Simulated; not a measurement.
A surface is cut from this relaxed crystal of GdB₂:

Space group P6/mmm (No. 191). a = 3.309 Å, b = 3.309 Å, c = 3.959 Å, α = 90.00°, β = 90.00°, γ = 120.00°
| atom | site | symmetry | x | y | z |
| --- | --- | --- | --- | --- | --- |
| Gd | 1a | 6/mmm | 0.0000 | 0.0000 | 0.0000 |
| B | 2d | -6m2 | 0.3333 | 0.6667 | 0.5000 |

Miller indices refer to the conventional cell of P6/mmm (No. 191), a = 3.309 Å, b = 3.309 Å, c = 3.959 Å, α = 90.00°, β = 90.00°, γ = 120.00°.

The (100) slab of 12 planes, 10.5 Å thick with 15 Å of vacuum as cut; outer planes B (top) and B (bottom).

The calculation used DFT PBE+U, scalar-relativistic, plane waves, PAW. Plane waves to 420 eV, a k mesh through Γ of 8×7×1 on the computed 12-atom cell and Gaussian smearing (0.10 eV); U_eff Gd 6.00 eV on the f shells (Löwdin-orthogonalised atomic orbitals); collinear spin with starting moments 0.0 7.8 0.0 0.0 7.8 0.0 0.0 7.8 0.0 0.0 7.8 0.0 μB; the SCF started from the saved density, moments and f occupations of an earlier run in this study. A dipole correction removes the field between periodic images along c.

Read from the bulk's Fermi level, the relaxed top face's work function is 3.82 eV: the slab is thin for this quantity. The slab's inner planes relax by over 3 % too, so it holds no bulk-like region.

Results for the relaxed slab:

```yaml
Surface_energy_mean_of_both_faces: 2.43 J/m²
Work_function: 4.09 eV
Spin_moments_in_spheres_of_the_Gd_atoms_bottom_middle_top: 7.01, 7.00, 7.01 μB
```

Relaxation lowers the energy by 1.139 J/m² a face; the largest move is 0.398 Å.

```tsv
plane (bottom to top)	atoms	spacing to next, bulk (Å)	relaxed (Å)	change (%)
1	B	0.955	0.174	-81.7
2	Gd	0.955	1.457	+52.6
3	B	0.955	0.878	-8.0
4	B	0.955	0.874	-8.5
5	Gd	0.955	1.019	+6.7
6	B	0.955	0.902	-5.5
7	B	0.955	1.019	+6.7
8	Gd	0.955	0.874	-8.5
9	B	0.955	0.878	-8.0
10	B	0.955	1.457	+52.6
11	Gd	0.955	0.174	-81.7
12	B
```

The state reached may not be the lowest one. Spin-orbit coupling is left out, which matters for the bands of heavy elements. The AlB2 structure is a prototype's; whether GdB2 takes it wasn't checked.

Worked out: the slab's 12 atoms lie 3.969 eV above the same atoms in the bulk. Shared over two faces of 13.10 Å² this is 151.5 meV/Å², and 1 eV/Å² is 16.02 J/m², which gives 2.43 J/m². The top two spacings change in opposite senses (-81.7 and +52.6 %).

Wall-clock times, where recorded: PBE+U single point (4 runs, 3 to 12 atoms), 1.3 to 97 s each; PBE+U cell relaxation (3 atoms), 44 s; PBE+U relaxation (12 atoms), 5 min. They ran on 4 threads of Arm Neoverse V2. Launch command: `dft run input.yaml --threads 4 --pin off --max-ram 10240MiB --backend cpu --events-out ev --progress --plain --runs-dir out`. The times give a sense of scale, and aren't a controlled comparison. The hosts were shared, and the program was a development build.
